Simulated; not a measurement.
Computed with an electronic-structure code, DFT PBE, scalar-relativistic, plane waves, PAW. Cutoff 420 eV, Γ-centred meshes of about 0.25 Å⁻¹ or finer for metals and 0.3 Å⁻¹ for insulators (2π included), Gaussian smearing. No spin polarisation.

These are static total energies at zero pressure.

Two relaxed structures of Cu4Sn3:

A.

```yaml
crystal:
  lattice:
    - [7.44282, 0.00000, 0.00000]
    - [-3.72141, 6.44567, 0.00000]
    - [0.00000, 0.00000, 5.27183]
  atoms:
    - { symbol: Cu, position: [0.00000, 0.35317, 0.25212] }
    - { symbol: Cu, position: [0.00000, 0.35317, 0.74788] }
    - { symbol: Cu, position: [0.64683, 0.64683, 0.74788] }
    - { symbol: Cu, position: [0.64683, 0.64683, 0.25212] }
    - { symbol: Cu, position: [0.35317, 0.00000, 0.25212] }
    - { symbol: Cu, position: [0.35317, 0.00000, 0.74788] }
    - { symbol: Cu, position: [0.66667, 0.33333, 0.00000] }
    - { symbol: Cu, position: [0.33333, 0.66667, 0.00000] }
    - { symbol: Sn, position: [0.28707, 0.28707, 0.00000] }
    - { symbol: Sn, position: [0.00000, 0.71293, 0.00000] }
    - { symbol: Sn, position: [0.71293, 0.00000, 0.00000] }
    - { symbol: Sn, position: [0.66667, 0.33333, 0.50000] }
    - { symbol: Sn, position: [0.33333, 0.66667, 0.50000] }
    - { symbol: Sn, position: [0.00000, 0.00000, 0.50000] }
```

B.

```yaml
crystal:
  lattice:
    - [-3.99592, 3.99592, 3.99592]
    - [3.99592, -3.99592, 3.99592]
    - [3.99592, 3.99592, -3.99592]
  atoms:
    - { symbol: Cu, position: [0.50000, 0.00000, 0.31234] }
    - { symbol: Cu, position: [0.00000, 0.31234, 0.50000] }
    - { symbol: Cu, position: [0.31234, 0.50000, 0.00000] }
    - { symbol: Cu, position: [0.18766, 0.18766, 0.18766] }
    - { symbol: Cu, position: [0.81234, 0.50000, 0.00000] }
    - { symbol: Cu, position: [0.00000, 0.81234, 0.50000] }
    - { symbol: Cu, position: [0.68766, 0.68766, 0.68766] }
    - { symbol: Cu, position: [0.50000, 0.00000, 0.81234] }
    - { symbol: Sn, position: [0.37500, 0.25000, 0.62500] }
    - { symbol: Sn, position: [0.62500, 0.37500, 0.25000] }
    - { symbol: Sn, position: [0.87500, 0.12500, 0.75000] }
    - { symbol: Sn, position: [0.12500, 0.75000, 0.87500] }
    - { symbol: Sn, position: [0.75000, 0.87500, 0.12500] }
    - { symbol: Sn, position: [0.25000, 0.62500, 0.37500] }
```

Question: Which is lower in energy, and by how much?

Answer: A is lower, by 106 meV/atom. A has space group P-62m (No. 189), 18.1 Å³/atom and no gap on its mesh; B has space group I-43d (No. 220), 18.2 Å³/atom and no gap. Counting all near atoms (those within 1.25 times the shortest distance at each site; a plus sign parts nearer from farther groups; a slash parts the counts of unlike sites), A has Cu 10/11, Sn 8/6+6 and B has Cu 9, Sn 8. In A, Cu on a site of symmetry m has 4 Cu at 2.61–2.75 Å, 4 Sn at 2.74–2.76 Å and 2 Sn at 2.94–2.99 Å; Cu on a site of symmetry -6 has 5 Sn at 2.64–2.67 Å and 6 Cu at 2.75 Å; around Sn on a site of symmetry m2m lie 6 Cu at 2.67–2.76 Å, 2 Cu at 2.99 Å and 2 Sn at 3.39 Å; 2 more sites not described. In B, Cu has 3 Sn at 2.68 Å, 3 Sn at 2.86 Å and 3 Cu at 2.91 Å; around Sn lie 4 Cu at 2.68 Å and 4 Cu at 2.86 Å. Both come from trial cells of a structure search.

With atoms moved at random, A came back. B had no clear such test and can be a saddle point.

Of two of the runs behind this (PBE cell relaxation; inputs of 14 atoms), the shorter took 2.4 min of wall time and the longer 6.2 min, on one thread of Intel Xeon 6975P-C (Granite Rapids). Launch command: `dft run input.yaml --threads 1 --pin off --max-ram 2560MiB --backend cpu --events-out ev --progress --plain --runs-dir out`. The hosts were shared, so the times are rough. The program was a development build.
